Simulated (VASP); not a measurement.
# Os (an interface model) in VASP: single point with PBE

Aim: the single point of Os (an interface model) with PBE.

Everything below comes from runs of VASP 6.6.1. Logs are shortened: lines on timing, memory, paths and dates and some standing lists are left out, and cuts for length are marked.

## 1. Starting point

The cell holds a interface, 8 atoms: a = 2.752 Å, b = 2.752 Å, c = 17.418 Å, α = 90.00°, β = 90.00°, γ = 120.00°.

The cell was built by a generator and needn't be a form met in nature.

## 2. Single point, PBE

Contents of INCAR:

```
PREC     = Accurate       # precision mode
ENCUT    = 520            # plane-wave cutoff, eV
EDIFF    = 1E-6           # SCF threshold, eV
ISMEAR   = 1              # smearing method
SIGMA    = 0.1            # smearing width, eV
LREAL    = False          # projectors in reciprocal space
LASPH    = True           # aspherical terms in the spheres
NELM     = 100            # most SCF steps
ALGO     = Fast           # electronic algorithm
ISIF     = 2              # what is computed and relaxed
LWAVE    = False          # write WAVECAR
LCHARG   = False          # write CHGCAR
GGA      = PE             # functional
NBANDS   = 42             # bands
```

Contents of KPOINTS:

```
regular mesh
0
Gamma
  21 21 5
```

Contents of POSCAR:

```
Os
1.0
    2.7517245238      0.0000000000      0.0000000000
   -1.3758622619      2.3830633419      0.0000000000
    0.0000000000      0.0000000000     17.4175088985
Os
8
Direct
    0.0000000000      0.0000000000      0.0015879383
    0.3333333333      0.6666666667      0.1250000000
    0.0000000000      0.0000000000      0.2484120617
    0.3333333333      0.6666666667      0.3750000000
    0.6666666667      0.3333333333      0.5015879383
    0.3333333333      0.6666666667      0.6250000000
    0.6666666667      0.3333333333      0.7484120617
    0.3333333333      0.6666666667      0.8750000000
```

Potentials or basis: VASP PAW PBE potentials, release 64 (Os).

Started as:

```bash
$ cat potpaw_PBE.64/Os/POTCAR > POTCAR
$ mpirun -np 1 vasp_std > vasp.out
```

OUTCAR:

```text
PREC = Accurate
   ENCUT = 520
   EDIFF = 1E-6
   ISMEAR = 1
   LREAL = False
   LASPH = True
   NELM = 100
   ISIF = 2
   GGA = PE

 ion  position               nearest neighbor table
   1  0.000  0.000  0.002-   2 2.67   2 2.67   2 2.67   8 2.72   8 2.72   8 2.72
   2  0.333  0.667  0.125-   1 2.67   3 2.67   1 2.67   3 2.67   1 2.67   3 2.67
   3  0.000  0.000  0.248-   2 2.67   2 2.67   2 2.67   4 2.72   4 2.72   4 2.72
   4  0.333  0.667  0.375-   3 2.72   5 2.72   5 2.72   3 2.72   3 2.72   5 2.72
   5  0.667  0.333  0.502-   6 2.67   6 2.67   6 2.67   4 2.72   4 2.72   4 2.72
   6  0.333  0.667  0.625-   5 2.67   7 2.67   5 2.67   7 2.67   5 2.67   7 2.67
   7  0.667  0.333  0.748-   6 2.67   6 2.67   6 2.67   8 2.72   8 2.72   8 2.72
   8  0.333  0.667  0.875-   1 2.72   7 2.72   7 2.72   1 2.72   1 2.72   7 2.72

  LATTYP: Found a hexagonal cell.
 ALAT       =     2.7517245238
 C/A-ratio  =     6.3296702660

  Lattice vectors:

 A1 = (   2.7517245238,   0.0000000000,   0.0000000000)
 A2 = (  -1.3758622619,   2.3830633419,   0.0000000000)
 A3 = (   0.0000000000,   0.0000000000,  17.4175088985)

Analysis of symmetry for initial positions (statically):
=====================================================================
 Subroutine PRICEL returns:
 Original cell was already a primitive cell.

 Routine SETGRP: Setting up the symmetry group for a
 hexagonal supercell.

 Subroutine GETGRP returns: Found 24 space group operations
 (whereof  6 operations were pure point group operations)
 out of a pool of 24 trial point group operations.

The static configuration has the point symmetry C_3v.
 The point group associated with its full space group is D_6h.

Analysis of symmetry for dynamics (positions and initial velocities):
=====================================================================
 Subroutine PRICEL returns:
 Original cell was already a primitive cell.

 Routine SETGRP: Setting up the symmetry group for a
 hexagonal supercell.

 Subroutine GETGRP returns: Found 24 space group operations
 (whereof  6 operations were pure point group operations)
 out of a pool of 24 trial point group operations.

The dynamic configuration has the point symmetry C_3v.
 The point group associated with its full space group is D_6h.

 Subroutine INISYM returns: Found 24 space group operations
 (whereof  6 operations are pure point group operations),
 and found     1 'primitive' translations

----------------------------------------------------------------------------------------

                                     Primitive cell

  volume of cell :     114.2159

  direct lattice vectors                    reciprocal lattice vectors
     2.751724524  0.000000000  0.000000000     0.363408470  0.209813978  0.000000000
    -1.375862262  2.383063342  0.000000000     0.000000000  0.419627956  0.000000000
     0.000000000  0.000000000 17.417508898     0.000000000  0.000000000  0.057413492

  length of vectors
     2.751724524  2.751724524 17.417508898     0.419627956  0.419627956  0.057413492

  position of ions in fractional coordinates (direct lattice)
     0.000000000  0.000000000  0.001587938
     0.333333333  0.666666667  0.125000000
     0.000000000  0.000000000  0.248412062
     0.333333333  0.666666667  0.375000000
     0.666666667  0.333333333  0.501587938
     0.333333333  0.666666667  0.625000000
     0.666666667  0.333333333  0.748412062
     0.333333333  0.666666667  0.875000000

  ion indices of the primitive-cell ions
   primitive index   ion index
                 1           1
                 2           2
                 3           3
                 4           4
                 5           5
                 6           6
                 7           7
                 8           8

----------------------------------------------------------------------------------------

 KPOINTS: regular mesh

Automatic generation of k-mesh.
 Grid dimensions read from file:
 generate k-points for:   21   21    5

 Generating k-lattice:

  Cartesian coordinates                     Fractional coordinates (reciprocal lattice)
     0.017305165  0.009991142  0.000000000     0.047619048 -0.000000000  0.000000000
     0.000000000  0.019982284  0.000000000     0.000000000  0.047619048  0.000000000
     0.000000000  0.000000000  0.011482698     0.000000000  0.000000000  0.200000000

  Length of vectors
     0.019982284  0.019982284  0.011482698

  Shift w.r.t. Gamma in fractional coordinates (k-lattice)
     0.000000000  0.000000000  0.000000000

 Subroutine IBZKPT returns following result:
 ===========================================

 Found    144 irreducible k-points:

 Following reciprocal coordinates:
            Coordinates               Weight
  0.000000  0.000000  0.000000      1.000000
  0.047619  0.000000  0.000000      6.000000
  0.095238  0.000000  0.000000      6.000000
  0.142857  0.000000  0.000000      6.000000
  0.190476  0.000000  0.000000      6.000000
  0.238095  0.000000  0.000000      6.000000
[... 16 lines left out ...]
  0.142857  0.095238  0.000000     12.000000
  0.190476  0.095238  0.000000     12.000000
 [... further k-points ...]
   k-points           NKPTS =    144   k-points in BZ     NKDIM =    144   number of bands    NBANDS=     42
   number of dos      NEDOS =    301   number of ions     NIONS =      8
   total plane-waves  NPLWV =  56000
   dimension x,y,z NGX =    20 NGY =   20 NGZ =  140
   dimension x,y,z NGXF=    40 NGYF=   40 NGZF=  280
   ions per type =               8
   NGX,Y,Z   is equivalent  to a cutoff of  12.08, 12.08, 13.36 a.u.
   NGXF,Y,Z  is equivalent  to a cutoff of  24.17, 24.17, 26.73 a.u.
 SYSTEM =  unknown system
   PREC   = accura    normal or accurate (medium, high low for compatibility)
   ISTART =      0    job   : 0-new  1-cont  2-samecut
   ICHARG =      2    charge: 1-file 2-atom 10-const
   ISPIN  =      1    spin polarized calculation?
   LNONCOLLINEAR =      F non collinear calculations
   LSORBIT =      F    spin-orbit coupling
   LASPH  =      T    aspherical Exc in radial PAW
   ENCUT  =  520.0 eV  38.22 Ry    6.18 a.u.   5.12  5.12 32.39*2*pi/ulx,y,z
   NELM   =    100;   NELMIN=  2; NELMDL= -5     # of ELM steps
   EDIFF  = 0.1E-05   stopping-criterion for ELM
   LREAL  =      F    real-space projection
   EDIFFG = 0.1E-04   stopping-criterion for IOM
   NSW    =      0    number of steps for IOM
   IBRION =     -1    ionic relax: 0-MD 1-quasi-New 2-CG
   NFREE  =      0    steps in history (QN), initial steepest desc. (CG)
   ISIF   =      2    stress and relaxation
   ISYM   =      2    0-nonsym 1-usesym 2-fastsym
   POTIM  = 0.5000    time-step for ionic-motion
   TEBEG  =    0.0;   TEEND  =   0.0 temperature during run
   PSTRESS=    0.0 pullay stress
   NELECT =      64.0000    total number of electrons
   NUPDOWN=      -1.0000    fix difference up-down
   EMIN   =  10.00;   EMAX   =-10.00  energy-range for DOS
   EFERMI =   0.00;   METHOD = LEGACY
   ISMEAR =     1;   SIGMA  =   0.10  broadening in eV -4-tet -1-fermi 0-gaus
   EFERMI_NEDOS =   21; number of points for ismear=-14 and -15
   IALGO  =     68    algorithm
   IMIX   =      4    mixing-type and parameters
     AMIX     =   0.40;   BMIX     =  1.00
     AMIX_MAG =   1.60;   BMIX_MAG =  1.00
  volume/ion in A,a.u.               =      14.28        96.35
  Fermi-wavevector in a.u.,A,eV,Ry     =   1.349665  2.550497 24.784310  1.821595
  Thomas-Fermi vector in A             =   2.477233
   LORBIT       =      0    0 simple, 1 ext, 2 COOP (PROOUT), +10 PAW based schemes
   GGA     = PE    functional components
   LHFCALC =     F    Hartree Fock is set to
   AEXX    =    0.0000 exact exchange contribution
   IVDW    =     0    specifies the selected vdW correction
   LEPSILON=     F    determine dielectric tensor
   LRPA    =     F    only Hartree local field effects (RPA)
 non-spin polarized calculation
 RMM-DIIS sequential band-by-band and
 Methfessel and Paxton  Order N= 1 SIGMA  =   0.10
  energy-cutoff  :      520.00
  volume of cell :      114.22
 maximum number of plane-waves:      3101
   NGX = 11   NGY = 11   NGZ = 65

 number of electron      64.0000001 magnetization

 Free energy of the ion-electron system (eV)
  ---------------------------------------------------
  ext. energy  EPLUGINS =         0.00000000
  ---------------------------------------------------
  free energy    TOTEN  =       -89.67967369 eV

  energy without entropy =      -89.67665768  energy(sigma->0) =      -89.67866835

 E-fermi :   9.1623     XC(G=0): -13.9395

 val. band max:        9.1609654424   @ k =   0.1429   0.1429   0.2000
 cond. band min:       9.1630229113   @ k =   0.2857   0.0952   0.2000
 fundamental gap:      0.0020574688
 Fermi energy:         9.1622833167

 k-point     1 :       0.0000    0.0000    0.0000
  band No.  band energies     occupation
      1      -1.6027      2.00000
      2      -0.9574      2.00000
      3      -0.7802      2.00000
      4       0.7889      2.00000
      5       0.7901      2.00000
      6       1.5111      2.00000
[... 34 lines left out ...]
     41      10.0423     -0.00000
     42      10.0445     -0.00000

 k-point     2 :       0.0476    0.0000    0.0000
  band No.  band energies     occupation
      1      -1.5123      2.00000
      2      -0.8714      2.00000
      3      -0.6949      2.00000
      4       0.8732      2.00000
      5       0.8747      2.00000
      6       1.5978      2.00000
[... 34 lines left out ...]
     41      10.0281     -0.00000
     42      10.0767     -0.00000

 k-point     3 :       0.0952    0.0000    0.0000
  band No.  band energies     occupation
      1      -1.2463      2.00000
      2      -0.6204      2.00000
      3      -0.4462      2.00000
      4       1.1147      2.00000
      5       1.1169      2.00000
      6       1.8470      2.00000
[... 897 lines left out ...]
      4       2.0494      2.00000
      5       2.0564      2.00000
      6       2.8006      2.00000
[... 34 lines left out ...]
     41      10.4140     -0.00000
     42      10.6709     -0.00000

 k-point    24 :       0.1905    0.0952    0.0000
  band No.  band energies     occupation
      1       0.5975      2.00000
      2       1.0059      2.00000
      3       1.1515      2.00000
      4       2.3299      2.00000
      5       2.3356      2.00000
      6       3.0657      2.00000
[... 34 lines left out ...]
     41      10.6352     -0.00000
     42      10.9369     -0.00000

 [... further k-points ...]
[... 5 lines left out ...]
  --------------------------------------------------------------------------------------
  -------------------------------------------------------------------------------------
  Total       -0.4424820     -0.4424820      1.9326552     -0.0000000     -0.0000000      0.0000000
  in kB       -6.2069691     -6.2069691     27.1105527     -0.0000000     -0.0000000      0.0000000
  external PRESSURE =       4.8988715 kB  Pullay stress =       0.0000000 kB

 VOLUME and BASIS-vectors are now :
 -----------------------------------------------------------------------------
  energy-cutoff  :      520.00
  volume of cell :      114.22
      direct lattice vectors                 reciprocal lattice vectors
     2.751724524  0.000000000  0.000000000     0.363408470  0.209813978  0.000000000
    -1.375862262  2.383063342  0.000000000     0.000000000  0.419627956  0.000000000
     0.000000000  0.000000000 17.417508898     0.000000000  0.000000000  0.057413492

 POSITION                                       TOTAL-FORCE (eV/Angst)
 -----------------------------------------------------------------------------------
      0.00000      0.00000      0.02766        -0.000000      0.000000      0.002295
     -0.00000      1.58871      2.17719        -0.000000      0.000000     -0.000000
      0.00000      0.00000      4.32672        -0.000000     -0.000000     -0.002295
     -0.00000      1.58871      6.53157        -0.000000     -0.000000      0.000000
      1.37586      0.79435      8.73641         0.000000     -0.000000      0.002295
     -0.00000      1.58871     10.88594         0.000000     -0.000000      0.000000
      1.37586      0.79435     13.03547        -0.000000      0.000000     -0.002295
     -0.00000      1.58871     15.24032         0.000000     -0.000000     -0.000000
 -----------------------------------------------------------------------------------
    total drift:                                0.000000     -0.000000     -0.000000

  FREE ENERGIE OF THE ION-ELECTRON SYSTEM (eV)
  ---------------------------------------------------
  free  energy   TOTEN  =       -89.6796736861 eV

  energy  without entropy=      -89.6766576805  energy(sigma->0) =      -89.67866835
```

Wall time 11 min (1 thread of Intel Xeon 6975P-C (Granite Rapids), shared host); peak memory 0.55 GiB.

Results:

| Property | Result |
| --- | --- |
| Free energy | -89.6797 eV |
| Pressure | 0.5 GPa |
| Band gap on the k mesh | none (metal or under the smearing width) |

Forces on the atoms (eV/Å):
```
Os   0.000  0.000  0.002
Os   0.000  0.000  0.000
Os   0.000  0.000 -0.002
Os   0.000  0.000  0.000
Os   0.000  0.000  0.002
Os   0.000  0.000  0.000
Os   0.000  0.000 -0.002
Os   0.000  0.000  0.000
```

The run has no spin-orbit coupling, so splittings on Os are missing.
